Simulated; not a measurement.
**One input, then a changed one: rocksalt NbN (100), 1 layer**

First run: DFT, PBE, all-electron LAPW, scalar-relativistic.

Command: `dft run input.yaml --threads 1 --pin off --max-ram 3584MiB --backend cpu --events-out ev --progress --plain --runs-dir out` It took 26 s on 1 thread of Intel(R) Xeon(R) 6975P-C (Granite Rapids) (shared host), peak memory 0.81 GiB.

```yaml
crystal:
  lattice:
    - [3.1267856447, 0.0, 0.0]
    - [0.0, 3.1267856447, 0.0]
    - [0.0, 0.0, 16.0]
  atoms:
    - { symbol: Nb, position: [0.25, 0.25, 0.5] }
    - { symbol: "N", position: [0.75, 0.75, 0.5] }
kpoints:
  mp_grid: { grid: [13, 13, 1] }
scf:
  occupations: { method: fermi_dirac, width: 0.1 }
hamiltonian:
  xc: pbe
  pseudopotentials: { kind: all_electron, lapw: { basis_error: 0.001 } }
output:
  forces: true
  stress: true
  eigenvalues: true
efield:
  axis: 3
  amplitude: 0.3
  dipole_correction: true
```

The slab is cut from a bulk crystal relaxed on PAW files (its atoms may have been relaxed since), whose type needn't be the stable one.

This run: field of 0.3 V/Å along the normal.

It converges in 10 SCF iterations, largest force 0.016 eV/Å.

A second input differs as follows:

```diff
   occupations: { method: fermi_dirac, width: 0.1 }
+  max_iter: 75
 hamiltonian:
   dipole_correction: true
+magnetization:
+  spin_polarized: many
```

What is wrong with it, and what does the program do?

The change was made to test a value of the wrong type. The run is refused before any iteration. The log ends:
```
Error: YAML parse error: error: line 26 column 19: invalid boolean (strict mode expects true/false)
  --> <input>:26:19
   |
24 |   dipole_correction: true
25 | magnetization:
26 |   spin_polarized: many
   |                   ^ invalid boolean (strict mode expects true/false)
```
